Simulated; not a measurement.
Put TbBOs in P4/mmm (No. 123): Tb on 1c; B on 1d; Os on 1b.

Computed with DFT PBE, scalar-relativistic, plane waves, PAW, and for the lanthanide a 4f-in-core norm-conserving potential. Cutoff 690 eV, Γ-centred mesh, Gaussian smearing, no spin polarisation.

Energies over the elements count from the elements' standard structures at the same level, with no fitted energy shifts.

Question: Which cell and coordinates does it relax to?

Answer:

Space group P4/mmm (No. 123). a = 3.030 Å, b = 3.030 Å, c = 5.181 Å, α = 90.00°, β = 90.00°, γ = 90.00°
| atom | site | symmetry | x | y | z |
| --- | --- | --- | --- | --- | --- |
| Tb | 1c | 4/mmm | 0.5000 | 0.5000 | 0.0000 |
| B | 1d | 4/mmm | 0.5000 | 0.5000 | 0.5000 |
| Os | 1b | 4/mmm | 0.0000 | 0.0000 | 0.5000 |

Tb has 2 B at 2.59 Å, 4 Tb at 3.03 Å and 8 Os at 3.36 Å; B is surrounded by 4 Os at 2.14 Å and 2 Tb at 2.59 Å; around Os lie 4 B at 2.14 Å, 4 Os at 3.03 Å and 8 Tb at 3.36 Å. Another local minimum with the same sites may exist.

Question: And its energy and gap?

Answer: The energy over the elements is −0.04 eV/atom and the gap on the 16×16×10 mesh of the 3-atom cell is 0 eV (a metal).

The last run used Gaussian smearing of 0.10 eV. Spin–orbit coupling, which can matter for Os, is left out. Trial moments died out on the coarse mesh, so the last step has no spin; another magnetic start might hold. A structure relaxed within its symmetry needn't be a true minimum. Another cell of TbBOs relaxed alike, in P6_3/mmc, lies 0.36 eV/atom lower, so this cell isn't the stable form at this level.

The lanthanide is trivalent by construction, without f bands, f moments or other valences. The reference runs of the other elements, and any phases without the lanthanide, used 420 eV, which shifts energies against them by under 10 meV/atom. The lanthanide's reference is the lowest of its hcp, dhcp and fcc cells.

Wall time of the runs, where recorded: PBE single point (2 runs, 3 atoms), 3.8 to 14 s each; PBE cell relaxation (4 runs, 3 to 6 atoms), 22 s to 3 min each. They ran on one thread of Arm Neoverse V1. Launch command: `dft run input.yaml --threads 1 --pin off --max-ram 2560MiB --backend cpu --events-out ev --progress --plain --runs-dir out`. The times give a sense of scale, and aren't a controlled comparison. The hosts were shared, so the times are rough. The program was a development build.
